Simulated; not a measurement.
**NbRh: from a trial structure to a relaxed crystal**

All numbers below come from DFT PBE, scalar-relativistic, plane waves, PAW. Cutoff 420 eV, Γ-centred k mesh, Gaussian smearing, no spin polarisation in the final step.

NbRh was placed on the rock salt structure type (Fm-3m, No. 225), with Nb in place of Na, Rh in place of Cl, at a guessed volume.

```yaml
crystal:
  lattice:
    - [0.00000, 2.51849, 2.51849]
    - [2.51849, 0.00000, 2.51849]
    - [2.51849, 2.51849, 0.00000]
  atoms:
    - { symbol: Nb, position: [0.00000, 0.00000, 0.00000] }
    - { symbol: Rh, position: [0.50000, 0.50000, 0.50000] }
```

Cell and atoms relax at zero pressure; the relaxation can't lower the symmetry of the start. After a coarse first stage the cell is made exact in the group found at 0.06 Å.

The zero of energy is the elements' standard structures at the same level; no fitted shifts are applied.

Problem. Describe the relaxed structure.

Solution. It keeps Fm-3m (No. 225). The result has the rock salt structure. Conventional cell: a = 5.223 Å. Nb has 6 Rh at 2.61 Å; around Rh lie 6 Nb at 2.61 Å.

Space group Fm-3m (No. 225). a = 5.223 Å, b = 5.223 Å, c = 5.223 Å, α = 90.00°, β = 90.00°, γ = 90.00°
| atom | site | symmetry | x | y | z |
| --- | --- | --- | --- | --- | --- |
| Nb | 4a | m-3m | 0.0000 | 0.0000 | 0.0000 |
| Rh | 4b | m-3m | 0.5000 | 0.0000 | 0.0000 |

Problem. What are its volume, energy, density and gap?

Solution. The volume per atom is 17.81 Å³, the density is 9.13 g/cm³ and the energy over the elements is 0.11 eV/atom. The gap on the 18×18×18 mesh is 0 eV (a metal).

The final run used a 18×18×18 mesh on its 2-atom cell and 0.10 eV smearing. For metals, differences of a few meV/atom aren't resolved. Symmetry constrained the relaxation, so the result can be a saddle point. The steps took about 50 core-seconds in all.

Cost: 3 runs of about 0.79 core-minutes in all, on AMD EPYC 7R43 (Zen 3) (shared hosts).